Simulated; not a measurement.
# SnGeTe2: the cost of one run

Code: an electronic-structure code. G0W0, plane waves. The calculation is spin-unpolarised, and the structure need not be a phase that has been made.

## 1. The cell

The cell was relaxed beforehand with r2SCAN.

It is trigonal, R-3m (No. 166); a = 4.362 Å, c = 21.444 Å in the conventional setting, 29.44 Å³ an atom. Around Ge lie 6 Te at 3.02 Å; around Sn lie 6 Te at 3.16 Å; around Te lie 3 Ge at 3.02 Å and 3 Sn at 3.16 Å.

Coordinates:

Space group R-3m:H (No. 166). a = 4.362 Å, b = 4.362 Å, c = 21.444 Å, α = 90.00°, β = 90.00°, γ = 120.00°
```
atom  site  symmetry       x       y       z
  Ge    3a       -3m  0.0000  0.0000  0.0000
  Sn    3b       -3m  0.6667  0.3333  0.8333
  Te    6c        3m  0.3333  0.6667  0.9225
```

## 2. 191 empty bands, 80 eV

Contents of input.yaml:

```yaml
crystal:
  lattice:
    - [2.1809661033, 1.2591813668, 7.1479258129]
    - [-2.1809661033, 1.2591813668, 7.1479258129]
    - [0.0, -2.5183627337, 7.1479258129]
  atoms:
    - { symbol: Ge, position: [1.0, 0.0, 0.0] }
    - { symbol: Sn, position: [0.5, 0.5, 0.5] }
    - { symbol: Te, position: [0.2557924948, 0.2557924948, 0.2557924948] }
    - { symbol: Te, position: [0.7442075052, 0.7442075052, 0.7442075052] }
kpoints:
  mp_grid: { grid: [4, 4, 4] }
hamiltonian:
  xc: pbe
scf:
  occupations: { method: fixed }
gw:
  n_empty_bands: 191
  ecut_chi: 80
  qp_bands: [v2, c2]
  qp_kpoints: band_edges
  screening: { model: contour_deformation }
```

Started as:

```sh
$ dft run input.yaml --threads 2 --pin off --max-ram 3686MiB --backend cpu --events-out ev --progress --plain --runs-dir out
```

**Question.** How long does this run take on 2 threads of Intel Xeon at 2.50GHz (Skylake/Cascade Lake), shared host, and how much memory does it need?

About 7.4 min, with a peak of 0.67 GiB.
